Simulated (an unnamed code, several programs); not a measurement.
MgCdTe₂, ordered on the zincblende lattice (R3m) with 4 atoms a cell, relaxed with PBE in the unnamed code (plane waves, PAW): space group R3m (No. 160), trigonal; conventional cell a = 4.648 Å, c = 22.679 Å, 35.35 Å³ an atom. Mg is surrounded by 4 Te at 2.82–2.83 Å; Cd is surrounded by 4 Te at 2.86–2.87 Å; Te is surrounded by 3 Mg at 2.83 Å and 1 Cd at 2.87 Å; Te is surrounded by 1 Mg at 2.82 Å and 3 Cd at 2.86 Å. The cell was then scaled with its shape and fractional coordinates held, which makes it stiffer than a relaxed compression. No spin polarisation and no zero-point or thermal motion; the cell was built from a prototype and may be hypothetical.

| V (Å³/atom) | E (meV/atom) |
| --- | --- |
| 33.233 | 15.27 |
| 35.355 | 0.00 |
| 36.415 | 3.31 |
| 37.476 | 12.46 |

Question: Pass a cubic E = c₀ + c₁u + c₂u² + c₃u³, with u = V − 35.620 Å³, through these points.

Answer: c₀ = 0.22, c₁ = +1.630, c₂ = 2.959, c₃ = -0.1530 (meV and Å³).

Question: Where is the minimum, and what bulk modulus follows?

Answer: dE/du = 0 at u = -0.270, so V₀ = 35.35 Å³. B = V₀ d²E/dV² = 35.35 × (2c₂ + 6c₃u) = 35.35 × 6.165 = 218 meV/Å³, and 1 meV/Å³ is 0.16022 GPa: 35 GPa. A third-order Birch-Murnaghan fit to all five points gives 35.35 Å³ and 35 GPa.

Question: Predict the energy and the pressure at the withheld volume, 34.294 Å³.

Answer: With u = -1.326: E ≈ 3.62 meV and P = −dE/dV ≈ +1.13 GPa. The run gives 3.58 meV and, from its stress, +1.12 GPa.

Cost: 5 of the runs behind this (PBE single point; inputs of 4 atoms) took 5.5 to 6.1 s of wall time each (median 5.9 s), on 2 threads of Arm Neoverse V2. Launch command: `dft run input.yaml --threads 2 --pin off --max-ram 2764MiB --backend cpu --events-out ev --progress --plain --runs-dir out`. The hosts were shared with other jobs. The unnamed code was a development build.
